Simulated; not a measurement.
Level of theory: DFT PBE, scalar-relativistic, plane waves, PAW. Settings: cutoff 420 eV, Γ-centred meshes spaced at most about 0.3 Å⁻¹, and about 0.25 Å⁻¹ or finer for metals (2π included), Gaussian smearing. No spin polarisation in the final relaxations.

Temperature and zero-point effects are left out. All come from trial cells, and lower structures may exist.

Problem. These unrelaxed guesses for TiWN2 are each relaxed within their symmetry. Order them by the energy at which they end, lowest first.
A.

```xyz
4
Lattice="3.3287 0.0000 0.0000 0.0000 3.3287 0.0000 0.0000 0.0000 4.7076" Properties=species:S:1:pos:R:3 pbc="T T T"
Ti    0.0000    0.0000    0.0000
W     1.6644    1.6644    2.3538
N     0.0000    0.0000    2.3538
N     1.6644    1.6644    0.0000
```

B.

```xyz
4
Lattice="1.6644 0.9609 5.4358 -1.6644 0.9609 5.4358 0.0000 -1.9219 5.4358" Properties=species:S:1:pos:R:3 pbc="T T T"
Ti    0.0000    0.0000    0.0000
W     0.0000    0.0000    8.1537
N     0.0000    0.0000   12.2306
N     0.0000    0.0000    4.0769
```

C.

```xyz
4
Lattice="3.1331 0.0000 0.0000 -1.5665 2.7133 0.0000 0.0000 0.0000 6.1360" Properties=species:S:1:pos:R:3 pbc="T T T"
Ti    0.0000    1.8089    0.0000
W     0.0000    1.8089    3.0680
N     0.0000    0.0000    4.6020
N     0.0000    0.0000    1.5340
```

Solution. C (ends in P-6m2, 0 meV/atom), B (ends in R-3m, 196 meV/atom), A (ends in P4/mmm, 228 meV/atom).

These runs have no spin–orbit coupling, which can matter for W. Cells relaxed within their symmetry can be saddle points. Some structure types and database cells were kept out of the candidates from the start, so a known form may be missing.

Run times: 3 of the runs behind this (PBE cell relaxation; inputs of 4 atoms) took 53 s to 1.7 min of wall time each, on one thread of Intel Xeon 6975P-C (Granite Rapids). Launch command: `dft run input.yaml --threads 1 --pin off --max-ram 2560MiB --backend cpu --events-out ev --progress --plain --runs-dir out`. The hosts were shared with other jobs. The program was a development build.
